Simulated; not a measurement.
# ZnSe: a single-point run

Aim: a sound single-point run of ZnSe. The structure is shown as the input types it. The cell is built on a prototype (CsCl type) and needn't be the phase found in nature.

Computed with an electronic-structure code (density functional or hybrid calculation with the settings of its input, plane waves (as first typed), unless a step's input says otherwise).

3 further runs of the same task are left out: 2 for a known fault of the program, 1 that didn't finish.

## Step 1: The starting structure

It takes space group Pm-3m (No. 221, cubic). Conventional cell: a = 3.325 Å, b = 3.325 Å, c = 3.325 Å, α = 90.00°, β = 90.00°, γ = 90.00°. Zn (site symmetry m-3m) has 8 Se at 2.88 Å as nearest neighbours. Around Se (site symmetry m-3m) lie 8 Zn at 2.88 Å.

Coordinates:

```
CELL_PARAMETERS angstrom
3.32515 0.00000 0.00000
0.00000 3.32515 0.00000
0.00000 0.00000 3.32515
ATOMIC_POSITIONS crystal
Zn 0.00000 0.00000 0.00000
Se 0.50000 0.50000 0.50000
```

## Step 2: The calculation

input.yaml reads:

```yaml
crystal:
  lattice:
    - [3.3251530431, 0.0, 0.0]
    - [0.0, 3.3251530431, 0.0]
    - [0.0, 0.0, 3.3251530431]
  atoms:
    - { symbol: Zn, position: [0.0, 0.0, 0.0] }
    - { symbol: Se, position: [0.5, 0.5, 0.5] }
kpoints:
  mp_grid: { grid: [6, 6, 6] }
hamiltonian:
  xc: pbesol
scf:
  occupations: { method: cold, width: 1.5 }
  n_extra_bands: 4
output:
  forces: true
  stress: true
  eigenvalues: true
```

Started as:

```sh
dft run input.yaml --threads 4 --pin off --max-ram 3686MiB --backend cpu --events-out ev --progress --plain --runs-dir out
```

What happens when this is run?

The run converged and reported no error. Convergence says nothing about whether the input makes sense.

In the input, scf.occupations.method is cold; scf.occupations.width is 1.5. The width is far wider than usual, so occupations near the Fermi level are blurred and the entropy term grows.

To check: set scf.occupations.method to fermi_dirac and scf.occupations.width to 0.02.

Of two timed runs behind this (inputs of 2 atoms), the shorter took 0.79 s of wall time and the longer 0.95 s, on 4 threads of Arm Neoverse N1. Among them: PBEsol single point, 0.79 s. The hosts were shared, so the times are rough. The program was a development build.
